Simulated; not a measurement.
# How the conductance of ZrC/GaN/ZrC changes with thickness, part 2 of 3

Wanted: T(E), the conductance and its decay constant for ZrC/GaN/ZrC. Both electrodes are ZrC rock salt(001); the barrier is GaN zinc blende(001) (Ga and Ga faces). In the first transport cell, after relaxation, the nearest pair of electrode and barrier is C–Ga at 2.93 Å, at a slant, at the lower face and C–Ga at 2.44 Å, at a slant, at the upper one. All share a net of side 3.33 Å, which strains the lower electrode by +0.0 % and the barrier by +3.5 %, against typed lattice constants near PBE's. The first steps treat the bulk electrodes alone.

PBE DFT, plane waves, PAW files (the session's first sound run).

So far, transmission at the Fermi level (a spin, zone mean): step 4 (transmission over a wide range of energy) 0.0123. Also channels of the lower lead: step 4 0.36.

## 5. Conductance, atomic planes in the barrier 5, gap between the electrodes 8.91 Å

System of this step: ZrC/GaN/ZrC. The cell holds 53 atoms: 24 C, 24 Zr, 3 Ga and 2 N. Cell: a = 3.330 Å, b = 3.330 Å, c = 74.727 Å, α = 90.0°, β = 90.0°, γ = 90.0°. Regions: left electrode, 24 atoms (12 C and 12 Zr); barrier, 5 atoms (3 Ga and 2 N); right electrode, 24 atoms (12 C and 12 Zr). Vacuum lies along c.

The conductance needs T(E) within ten thermal energies of the Fermi level, on steps under 1.5 kT, and a finer mesh (24×24), since the current can rest on few wavevectors.

File input.yaml:

```yaml
crystal:
  lattice:
    - [3.33, 0.0, 0.0]
    - [0.0, 3.33, 0.0]
    - [0.0, 0.0, 74.7271753004]
  atoms:
    - { symbol: C, position: [0.5, 0.5, 0.0936740881] }
    - { symbol: Zr, position: [0.0, 0.0, 0.0936740881] }
    - { symbol: C, position: [0.0, 0.0, 0.1251692702] }
    - { symbol: Zr, position: [0.5, 0.5, 0.1251692702] }
    - { symbol: C, position: [0.5, 0.5, 0.1566644523] }
    - { symbol: Zr, position: [0.0, 0.0, 0.1566644523] }
    - { symbol: C, position: [0.0, 0.0, 0.1881596345] }
    - { symbol: Zr, position: [0.5, 0.5, 0.1881596345] }
    - { symbol: C, position: [0.5, 0.5, 0.2196548166] }
    - { symbol: Zr, position: [0.0, 0.0, 0.2196548166] }
    - { symbol: C, position: [0.0, 0.0, 0.2511499987] }
    - { symbol: Zr, position: [0.5, 0.5, 0.2511499987] }
    - { symbol: C, position: [0.5, 0.5, 0.2826451809] }
    - { symbol: Zr, position: [0.0, 0.0, 0.2826451809] }
    - { symbol: C, position: [0.0, 0.0, 0.314140363] }
    - { symbol: Zr, position: [0.5, 0.5, 0.314140363] }
    - { symbol: C, position: [0.5, 0.5, 0.3456355451] }
    - { symbol: Zr, position: [0.0, 0.0, 0.3456355451] }
    - { symbol: C, position: [0.0, 0.0, 0.3771307273] }
    - { symbol: Zr, position: [0.5, 0.5, 0.3771307273] }
    - { symbol: C, position: [0.5, 0.5, 0.4086259094] }
    - { symbol: Zr, position: [0.0, 0.0, 0.4086259094] }
    - { symbol: C, position: [0.0, 0.0, 0.4401693587] }
    - { symbol: Zr, position: [0.5, 0.5, 0.439337663] }
    - { symbol: Ga, position: [0.5, 0.0, 0.472476379] }
    - { symbol: "N", position: [0.0, 0.0, 0.4883577818] }
    - { symbol: Ga, position: [0.0, 0.5, 0.502315849] }
    - { symbol: "N", position: [0.5, 0.5, 0.5176608498] }
    - { symbol: Ga, position: [0.5, 0.0, 0.5322433133] }
    - { symbol: C, position: [0.0, 0.0, 0.5561745102] }
    - { symbol: Zr, position: [0.5, 0.5, 0.5616920038] }
    - { symbol: C, position: [0.5, 0.5, 0.5913740906] }
    - { symbol: Zr, position: [0.0, 0.0, 0.5913740906] }
    - { symbol: C, position: [0.0, 0.0, 0.6228692727] }
    - { symbol: Zr, position: [0.5, 0.5, 0.6228692727] }
    - { symbol: C, position: [0.5, 0.5, 0.6543644549] }
    - { symbol: Zr, position: [0.0, 0.0, 0.6543644549] }
    - { symbol: C, position: [0.0, 0.0, 0.685859637] }
    - { symbol: Zr, position: [0.5, 0.5, 0.685859637] }
    - { symbol: C, position: [0.5, 0.5, 0.7173548191] }
    - { symbol: Zr, position: [0.0, 0.0, 0.7173548191] }
    - { symbol: C, position: [0.0, 0.0, 0.7488500013] }
    - { symbol: Zr, position: [0.5, 0.5, 0.7488500013] }
    - { symbol: C, position: [0.5, 0.5, 0.7803451834] }
    - { symbol: Zr, position: [0.0, 0.0, 0.7803451834] }
    - { symbol: C, position: [0.0, 0.0, 0.8118403655] }
    - { symbol: Zr, position: [0.5, 0.5, 0.8118403655] }
    - { symbol: C, position: [0.5, 0.5, 0.8433355477] }
    - { symbol: Zr, position: [0.0, 0.0, 0.8433355477] }
    - { symbol: C, position: [0.0, 0.0, 0.8748307298] }
    - { symbol: Zr, position: [0.5, 0.5, 0.8748307298] }
    - { symbol: C, position: [0.5, 0.5, 0.9063259119] }
    - { symbol: Zr, position: [0.0, 0.0, 0.9063259119] }
kpoints:
  mp_grid: { grid: [8, 8, 1] }
scf:
  occupations: { method: fermi_dirac, width: 0.1 }
  max_iter: 150
hamiltonian:
  xc: pbe
output:
  transmission:
    kmesh: [24, 24]
    e_range: [-0.26, 0.27]
    de: 0.0375
    leads: [[10, 12], [41, 43]]
```

The run is started by

```sh
$ dft run input.yaml --threads 4 --pin off --max-ram 10240MiB --backend cpu --events-out ev --progress --plain --runs-dir out
```

It took 14 min on 4 threads of Arm Neoverse V1, shared host; peak memory 6.5 GiB.

Numbers from this step:

One spin. Table of transmission, zone mean by energy, zero at the Fermi level:

```csv
energy (eV),"transmission, zone mean"
-0.260,0.0243
-0.223,0.0254
-0.185,0.0243
-0.147,0.0226
-0.110,0.0265
-0.072,0.0294
-0.035,0.0270
0.003,0.0208
0.040,0.0190
0.077,0.0179
0.115,0.0219
0.152,0.0231
0.190,0.0202
0.228,0.0124
0.265,0.0105
```

One spin. Table of open channels, zone mean by energy, zero at the Fermi level:

```csv
energy (eV),lower lead,upper lead
-0.260,0.410,0.438
-0.223,0.347,0.361
-0.185,0.354,0.354
-0.147,0.340,0.347
-0.110,0.361,0.347
-0.072,0.347,0.347
-0.035,0.319,0.333
0.003,0.278,0.306
0.040,0.292,0.292
0.077,0.316,0.333
0.115,0.351,0.365
0.152,0.372,0.378
0.190,0.420,0.378
0.228,0.372,0.399
0.265,0.427,0.372
```

Transmission over k1 and k2. At 0.0025 eV from the Fermi level; zeros and values more than six decades under the largest are shown at that floor.

log10 of the mean of each cell; the least values stand at a floor. Values, 12 rows by 16 columns:
```
-2.4 -2.4 -1.1 -6.2 -6.2 -6.2 -6.2 -6.2 -6.2 -6.2 -6.2 -6.2 -6.2 -6.2 -1.1 -2.1
-6.2 -3.5 -1.1 -2.4 -6.2 -6.2 -6.2 -6.2 -6.2 -6.2 -6.2 -6.2 -3.0 -2.3 -1.1 -3.8
-6.2 -6.2 -4.2 -3.2 -2.7 -3.1 -6.2 -6.2 -6.2 -6.2 -6.2 -2.8 -2.8 -3.4 -6.2 -6.2
-6.2 -6.2 -6.2 -6.2 -4.0 -4.3 -6.2 -6.2 -6.2 -6.2 -6.2 -4.0 -4.3 -6.2 -6.2 -6.2
-6.2 -6.2 -6.2 -6.2 -6.2 -6.2 -1.5 -0.8 -0.9 -0.9 -2.5 -6.2 -6.2 -6.2 -6.2 -6.2
-6.2 -6.2 -6.2 -6.2 -6.2 -6.2 -0.8 -0.3 -0.3 -0.3 -6.2 -6.2 -6.2 -6.2 -6.2 -6.2
-6.2 -6.2 -6.2 -6.2 -6.2 -6.2 -1.1 -0.5 -0.4 -0.5 -2.5 -6.2 -6.2 -6.2 -6.2 -6.2
-6.2 -6.2 -6.2 -6.2 -6.2 -6.2 -3.5 -3.5 -6.2 -3.2 -6.2 -6.2 -6.2 -6.2 -6.2 -6.2
-6.2 -6.2 -6.2 -3.4 -3.0 -3.1 -6.2 -6.2 -6.2 -6.2 -6.2 -2.8 -3.6 -3.7 -6.2 -6.2
-6.2 -6.2 -2.9 -2.6 -2.9 -6.2 -6.2 -6.2 -6.2 -6.2 -6.2 -6.2 -2.6 -2.8 -2.9 -6.2
-6.2 -3.3 -0.8 -2.7 -6.2 -6.2 -6.2 -6.2 -6.2 -6.2 -6.2 -6.2 -6.2 -2.4 -0.8 -3.6
-1.7 -2.4 -6.2 -6.2 -6.2 -6.2 -6.2 -6.2 -6.2 -6.2 -6.2 -6.2 -6.2 -6.2 -6.2 -2.1
```
Columns: k1 (b1) from -0.5 to 0.458; rows upwards: k2 (b2) from -0.5 to 0.458.

G = 1.6e13 S/m² (1/G = 0.0611 Ω µm²). The largest error estimate is 35 %, from the mesh across the current. In the worse lead the potential repeats within 6.5 meV, which the program lets pass, though it still puts 11 % of error on the junction's conductance through them. By hand, Landauer's formula with T at one energy: G = (e²/h) ΣT / A = 3.874e-5 S × 0.0415 / 11.09 Å² = 1.5e13 S/m², with T summed over both spins. The printed value averages T over the Fermi window and is 1.1 times this.

## 6. Conductance on a fine mesh, atomic planes in the barrier 7, gap between the electrodes 11.09 Å

System of this step: ZrC/GaN/ZrC. The cell holds 55 atoms: 24 C, 24 Zr, 4 Ga and 3 N. Its edges and angles: a = 3.330 Å, b = 3.330 Å, c = 76.913 Å, α = 90.0°, β = 90.0°, γ = 90.0°. Regions: left electrode, 24 atoms (12 C and 12 Zr); barrier, 7 atoms (4 Ga and 3 N); right electrode, 24 atoms (12 C and 12 Zr). Vacuum lies along c.

Barrier layers are added or taken out in the middle, and the relaxed faces stay.

File input.yaml:

```yaml
crystal:
  lattice:
    - [3.33, 0.0, 0.0]
    - [0.0, 3.33, 0.0]
    - [0.0, 0.0, 76.913300456]
  atoms:
    - { symbol: C, position: [0.5, 0.5, 0.091011567] }
    - { symbol: Zr, position: [0.0, 0.0, 0.091011567] }
    - { symbol: C, position: [0.0, 0.0, 0.1216115541] }
    - { symbol: Zr, position: [0.5, 0.5, 0.1216115541] }
    - { symbol: C, position: [0.5, 0.5, 0.1522115411] }
    - { symbol: Zr, position: [0.0, 0.0, 0.1522115411] }
    - { symbol: C, position: [0.0, 0.0, 0.1828115281] }
    - { symbol: Zr, position: [0.5, 0.5, 0.1828115281] }
    - { symbol: C, position: [0.5, 0.5, 0.2134115152] }
    - { symbol: Zr, position: [0.0, 0.0, 0.2134115152] }
    - { symbol: C, position: [0.0, 0.0, 0.2440115022] }
    - { symbol: Zr, position: [0.5, 0.5, 0.2440115022] }
    - { symbol: C, position: [0.5, 0.5, 0.2746114892] }
    - { symbol: Zr, position: [0.0, 0.0, 0.2746114892] }
    - { symbol: C, position: [0.0, 0.0, 0.3052114762] }
    - { symbol: Zr, position: [0.5, 0.5, 0.3052114762] }
    - { symbol: C, position: [0.5, 0.5, 0.3358114633] }
    - { symbol: Zr, position: [0.0, 0.0, 0.3358114633] }
    - { symbol: C, position: [0.0, 0.0, 0.3664114503] }
    - { symbol: Zr, position: [0.5, 0.5, 0.3664114503] }
    - { symbol: C, position: [0.5, 0.5, 0.3970114373] }
    - { symbol: Zr, position: [0.0, 0.0, 0.3970114373] }
    - { symbol: C, position: [0.0, 0.0, 0.4276583196] }
    - { symbol: Zr, position: [0.5, 0.5, 0.4268502634] }
    - { symbol: Ga, position: [0.5, 0.0, 0.4590470698] }
    - { symbol: "N", position: [0.0, 0.0, 0.4744770716] }
    - { symbol: Ga, position: [0.0, 0.5, 0.4880384054] }
    - { symbol: "N", position: [0.5, 0.5, 0.5028288093] }
    - { symbol: Ga, position: [0.5, 0.0, 0.5165079633] }
    - { symbol: "N", position: [0.0, 0.0, 0.5313704909] }
    - { symbol: Ga, position: [0.0, 0.5, 0.5455384736] }
    - { symbol: C, position: [0.5, 0.5, 0.5687894683] }
    - { symbol: Zr, position: [0.0, 0.0, 0.574150137] }
    - { symbol: C, position: [0.0, 0.0, 0.6029885627] }
    - { symbol: Zr, position: [0.5, 0.5, 0.6029885627] }
    - { symbol: C, position: [0.5, 0.5, 0.6335885497] }
    - { symbol: Zr, position: [0.0, 0.0, 0.6335885497] }
    - { symbol: C, position: [0.0, 0.0, 0.6641885367] }
    - { symbol: Zr, position: [0.5, 0.5, 0.6641885367] }
    - { symbol: C, position: [0.5, 0.5, 0.6947885238] }
    - { symbol: Zr, position: [0.0, 0.0, 0.6947885238] }
    - { symbol: C, position: [0.0, 0.0, 0.7253885108] }
    - { symbol: Zr, position: [0.5, 0.5, 0.7253885108] }
    - { symbol: C, position: [0.5, 0.5, 0.7559884978] }
    - { symbol: Zr, position: [0.0, 0.0, 0.7559884978] }
    - { symbol: C, position: [0.0, 0.0, 0.7865884848] }
    - { symbol: Zr, position: [0.5, 0.5, 0.7865884848] }
    - { symbol: C, position: [0.5, 0.5, 0.8171884719] }
    - { symbol: Zr, position: [0.0, 0.0, 0.8171884719] }
    - { symbol: C, position: [0.0, 0.0, 0.8477884589] }
    - { symbol: Zr, position: [0.5, 0.5, 0.8477884589] }
    - { symbol: C, position: [0.5, 0.5, 0.8783884459] }
    - { symbol: Zr, position: [0.0, 0.0, 0.8783884459] }
    - { symbol: C, position: [0.0, 0.0, 0.908988433] }
    - { symbol: Zr, position: [0.5, 0.5, 0.908988433] }
kpoints:
  mp_grid: { grid: [8, 8, 1] }
scf:
  occupations: { method: fermi_dirac, width: 0.1 }
  max_iter: 150
hamiltonian:
  xc: pbe
output:
  transmission:
    kmesh: [24, 24]
    e_range: [-0.26, 0.27]
    de: 0.0375
    leads: [[10, 12], [43, 45]]
```

Run time: 15 min. Hardware: 4 threads; peak memory 6.8 GiB.

Numbers from this step:

```
free energy                                         : -122757.0738 eV
Fermi energy                                        : 11.42 eV
transmission at the Fermi level (a spin, zone mean) : 0.01592
potential step in the lower lead                    : 6.7 meV
potential step in the upper lead                    : 5.7 meV
junction conductance                                : 1.24e13 S/m²
error estimates by source, in the log's order       : 3.9, 4.5, 37.8, 8.6, 4.1 %
resistance-area product beyond the leads            : 0.07629 Ω um²
```

One spin. Table of transmission, zone mean by energy, zero at the Fermi level:

```csv
energy (eV),"transmission, zone mean"
-0.260,0.0168
-0.223,0.0177
-0.185,0.0184
-0.147,0.0194
-0.110,0.0204
-0.072,0.0227
-0.035,0.0208
0.003,0.0159
0.040,0.0154
0.077,0.0173
0.115,0.0209
0.152,0.0231
0.190,0.0193
0.228,0.0115
0.265,0.00933
```

One spin. The open channels, zone mean by energy, zero at the Fermi level:

```csv
energy (eV),lower lead,upper lead
-0.260,0.396,0.438
-0.223,0.347,0.368
-0.185,0.354,0.354
-0.147,0.340,0.347
-0.110,0.361,0.347
-0.072,0.347,0.347
-0.035,0.319,0.333
0.003,0.278,0.306
0.040,0.319,0.292
0.077,0.316,0.306
0.115,0.351,0.372
0.152,0.372,0.378
0.190,0.420,0.378
0.228,0.372,0.399
0.265,0.427,0.372
```

Transmission over k1 and k2. At 0.0025 eV from the Fermi level; zeros and values more than six decades under the largest are shown at that floor.

log10 of the mean of each cell; the least values stand at a floor. Values, 12 rows by 16 columns:
```
-3.3 -3.3 -6.1 -6.1 -6.1 -6.1 -6.1 -6.1 -6.1 -6.1 -6.1 -6.1 -6.1 -6.1 -5.4 -3.0
-6.1 -3.5 -2.5 -3.4 -6.1 -6.1 -6.1 -6.1 -6.1 -6.1 -6.1 -6.1 -4.3 -3.2 -2.5 -3.8
-6.1 -6.1 -3.4 -3.2 -3.7 -4.1 -6.1 -6.1 -6.1 -6.1 -6.1 -3.8 -3.6 -3.0 -6.1 -6.1
-6.1 -6.1 -6.1 -6.1 -5.1 -5.9 -6.1 -6.1 -6.1 -6.1 -6.1 -5.6 -5.2 -6.1 -6.1 -6.1
-6.1 -6.1 -6.1 -6.1 -6.1 -6.1 -1.8 -1.0 -1.0 -1.2 -3.2 -6.1 -6.1 -6.1 -6.1 -6.1
-6.1 -6.1 -6.1 -6.1 -6.1 -6.1 -0.7 -0.3 -0.3 -0.3 -6.1 -6.1 -6.1 -6.1 -6.1 -6.1
-6.1 -6.1 -6.1 -6.1 -6.1 -6.1 -1.2 -0.5 -0.4 -0.6 -3.2 -6.1 -6.1 -6.1 -6.1 -6.1
-6.1 -6.1 -6.1 -6.1 -6.1 -6.1 -3.9 -3.9 -6.1 -3.6 -6.1 -6.1 -6.1 -6.1 -6.1 -6.1
-6.1 -6.1 -6.1 -3.8 -4.0 -4.1 -6.1 -6.1 -6.1 -6.1 -6.1 -3.8 -4.0 -4.1 -6.1 -6.1
-6.1 -6.1 -2.5 -3.1 -3.9 -6.1 -6.1 -6.1 -6.1 -6.1 -6.1 -6.1 -3.6 -2.9 -2.6 -6.1
-6.1 -3.5 -3.1 -3.9 -6.1 -6.1 -6.1 -6.1 -6.1 -6.1 -6.1 -6.1 -6.1 -3.6 -3.1 -3.8
-2.1 -3.3 -6.1 -6.1 -6.1 -6.1 -6.1 -6.1 -6.1 -6.1 -6.1 -6.1 -6.1 -6.1 -6.1 -3.0
```
Columns: k1 (b1) from -0.5 to 0.458; rows upwards: k2 (b2) from -0.5 to 0.458.

G = 1.2e13 S/m² (1/G = 0.0808 Ω µm²), 0.76 times the step before of this kind, a change inside the error estimates. The largest error estimate is 38 %, from the mesh across the current. In the worse lead the potential repeats within 6.7 meV, which the program lets pass, though it still puts 8.6 % of error on the junction's conductance through them.

(Continued in part 3 of 3.)

[Logs are printed without paths, hosts, clocks, repeated set-up lines and the standing remarks that a program may print on its own settings, such as how far it seeks lower states.]

[Hosts, paths, dates, database ids (printed as entryN), source tags and the programs' standing remarks are cut or masked in the printed files.]
